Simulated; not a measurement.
Level of theory: DFT PBE, scalar-relativistic, plane waves, PAW. Settings: cutoff 420 eV, Γ-centred meshes spaced at most about 0.3 Å⁻¹, and about 0.25 Å⁻¹ or finer for metals (2π included), Gaussian smearing. No spin polarisation.

Temperature and zero-point effects are left out.

**Question.** Order these relaxed structures of SnP2 by energy, lowest first, with the energy over the lowest of them.
A.

Space group Pnnm (No. 58). a = 5.158 Å, b = 6.504 Å, c = 4.000 Å, α = 90.00°, β = 90.00°, γ = 90.00°
| atom | site | symmetry | x | y | z |
| --- | --- | --- | --- | --- | --- |
| Sn | 2a | ..2/m | 0.0000 | 0.0000 | 0.0000 |
| P | 4g | ..m | 0.1659 | 0.4013 | 0.0000 |

B.

Space group Imma (No. 74). a = 4.923 Å, b = 7.972 Å, c = 6.420 Å, α = 90.00°, β = 90.00°, γ = 90.00°
```csv
atom,site,symmetry,x,y,z
Sn,4e,mm2,0.0000,0.7500,0.6198
P,8h,m..,0.5000,0.1084,0.7224
```

**Answer.** A (0 meV/atom), B (253 meV/atom). Forms: A marcasite type, Pnnm; B Imma. Counting P atoms around Sn (those within 1.25 times the shortest such distance or 1.15 times the sum of covalent radii; a plus sign parts nearer from farther groups): A has Sn 6; B has Sn 4+4. A and B both hold P–P pairs. Both come from invented guesses.

Cells relaxed within their symmetry can be saddle points. Some candidate types were left out of the draw beforehand, so a known form may be missing.
